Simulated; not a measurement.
Computed with DFT PBE, scalar-relativistic, plane waves, PAW. Settings: cutoff 420 eV, Γ-centred meshes spaced at most about 0.3 Å⁻¹ (2π included), Gaussian smearing. No spin polarisation.

All energies are static (0 K, no zero-point motion).

Two relaxed structures of TaAl₂O₅:

A.

```xyz
16
Lattice="4.8537 -1.8406 0.0000 4.8537 1.8406 0.0000 -0.1738 0.0000 10.1071" Properties=species:S:1:pos:R:3 pbc="T T T"
Ta    8.5468    0.0000    0.6445
Ta    0.9869    0.0000    9.4625
Al    8.3640    0.0000    4.4495
Al    7.7353    0.0000    7.2296
Al    1.1697    0.0000    5.6576
Al    1.7984    0.0000    2.8775
O     3.1656    0.0000    0.5003
O     6.3681    0.0000    9.6068
O     2.9588    0.0000    4.3378
O     9.1263    0.0000    6.1609
O     2.0990    0.0000    7.5366
O     6.5749    0.0000    5.7692
O     0.4074    0.0000    3.9462
O     7.4347    0.0000    2.5704
O     0.7012    0.0000    1.3563
O     8.8325    0.0000    8.7508
```

B.

```xyz
16
Lattice="5.3277 -1.9122 0.0000 5.3277 1.9122 0.0000 -1.1320 0.0000 8.7923" Properties=species:S:1:pos:R:3 pbc="T T T"
Ta    0.0346    0.0000    3.1753
Ta    9.4888    0.0000    5.6170
Al    1.4608    0.0000    0.3213
Al    8.0626    0.0000    8.4709
Al    1.9764    0.0000    6.4656
Al    7.5470    0.0000    2.3267
O     7.3236    0.0000    0.5061
O     2.1998    0.0000    8.2862
O     5.8711    0.0000    3.1166
O     0.7704    0.0000    5.1716
O     7.4964    0.0000    6.6198
O     3.6523    0.0000    5.6757
O     8.7530    0.0000    3.6207
O     2.0270    0.0000    2.1725
O    10.2420    0.0000    1.1815
O    -0.7186    0.0000    7.6108
```

Task: Which form is favoured at zero pressure, and by what margin per atom?

Result: B is lower, by 33 meV/atom. A has space group C2/m (No. 12), 11.3 Å³/atom and a gap of 0.28 eV on its mesh; B has space group C2/m (No. 12), 11.2 Å³/atom and a gap of 0.36 eV. Counting O atoms around Al and Ta (those within 1.25 times the shortest such distance or 1.15 times the sum of covalent radii; a slash parts the counts of unlike sites), A and B both have Ta 6, Al 5/6. Both come from invented guesses.

These runs have no spin–orbit coupling, which can matter for Ta. Kohn–Sham gaps at this level usually fall short of measured ones. Cells relaxed within their symmetry can be saddle points.
